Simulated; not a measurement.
Method: DFT PBE, scalar-relativistic, plane waves, PAW. All cells share a 420 eV cutoff and Γ-centred k meshes spaced at most about 0.3 Å⁻¹ (about 0.25 or finer for metals, 2π included). No spin polarisation.

Temperature and zero-point effects are left out.

Question: Order these relaxed structures of Sc₂SiF₂ by energy, lowest first, with the energy over the lowest of them.
1.

Space group P-6m2 (No. 187). a = 3.733 Å, b = 3.733 Å, c = 6.335 Å, α = 90.00°, β = 90.00°, γ = 120.00°
| atom | site | symmetry | x | y | z |
| --- | --- | --- | --- | --- | --- |
| Sc | 2i | 3m. | 0.6667 | 0.3333 | 0.7308 |
| Si | 1a | -6m2 | 0.0000 | 0.0000 | 0.0000 |
| F | 1d | -6m2 | 0.3333 | 0.6667 | 0.5000 |
| F | 1b | -6m2 | 0.0000 | 0.0000 | 0.5000 |

2.

Space group P-3m1 (No. 164). a = 3.747 Å, b = 3.747 Å, c = 6.383 Å, α = 90.00°, β = 90.00°, γ = 120.00°
```
atom  site  symmetry       x       y       z
  Sc    2d       3m. 0.3333  0.6667  0.2486
  Si    1a      -3m. 0.0000  0.0000  0.0000
   F    2d       3m. 0.3333  0.6667  0.6028
```

Answer: 2 (0 meV/atom), 1 (614 meV/atom). Both come from invented guesses. The lowest form computed isn't among them: it has space group I4/mmm (No. 139), 14.4 Å³/atom and lies 23 meV/atom below the best shown.

Cells relaxed within their symmetry can be saddle points. Some structure types and database cells were kept out of the candidates from the start, so a known form may be missing.
